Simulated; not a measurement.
Computed with an electronic-structure code, DFT PBE, scalar-relativistic, plane waves, PAW. Settings: cutoff 420 eV, Γ-centred meshes spaced at most about 0.3 Å⁻¹, and about 0.25 Å⁻¹ or finer for metals (2π included), Gaussian smearing. Spin is collinear in cells that carry moments; the others ran without spin or lost their moments.

All energies are static (0 K, no zero-point motion).

Two relaxed structures of ZrGa₂S₂:

A. (parallel moments up to 0.3 μB)

```
Zr Ga S
1.0
    -2.49031    2.49031    3.86748
     2.49031   -2.49031    3.86748
     2.49031    2.49031   -3.86748
Zr Ga S
1 2 2
Direct
  0.00000 0.00000 0.00000
  0.65292 0.65292 0.00000
  0.34708 0.34708 0.00000
  0.25000 0.75000 0.50000
  0.75000 0.25000 0.50000
```

B. (no moments)

```
Zr Ga S
1.0
     4.67545    0.00000    0.00000
    -2.33773    4.04906    0.00000
     0.00000    0.00000    5.21379
Zr Ga S
1 2 2
Direct
  0.00000 0.00000 0.00000
  0.33333 0.66667 0.50000
  0.66667 0.33333 0.50000
  0.33333 0.66667 0.00000
  0.66667 0.33333 0.00000
```

Question: Which form is favoured at zero pressure, and by what margin per atom?

Answer: B is lower, by 170 meV/atom. A has space group I4/mmm (No. 139), 19.2 Å³/atom and no gap on its mesh; B has space group P6/mmm (No. 191), 19.7 Å³/atom and no gap. Counting S atoms around Ga and Zr (those within 1.25 times the shortest such distance or 1.15 times the sum of covalent radii), A has Zr 8, Ga 4 and B has Zr 6, Ga 2. Their magnetic states differ too. Both come from invented guesses. The lowest form computed isn't among them: it has space group P4mm (No. 99), 22.5 Å³/atom and lies 173 meV/atom below the best shown.

Another magnetic order may lie lower. Cells relaxed within their symmetry can be saddle points. Some types were kept out of the candidates beforehand, so the set may lack a known form.
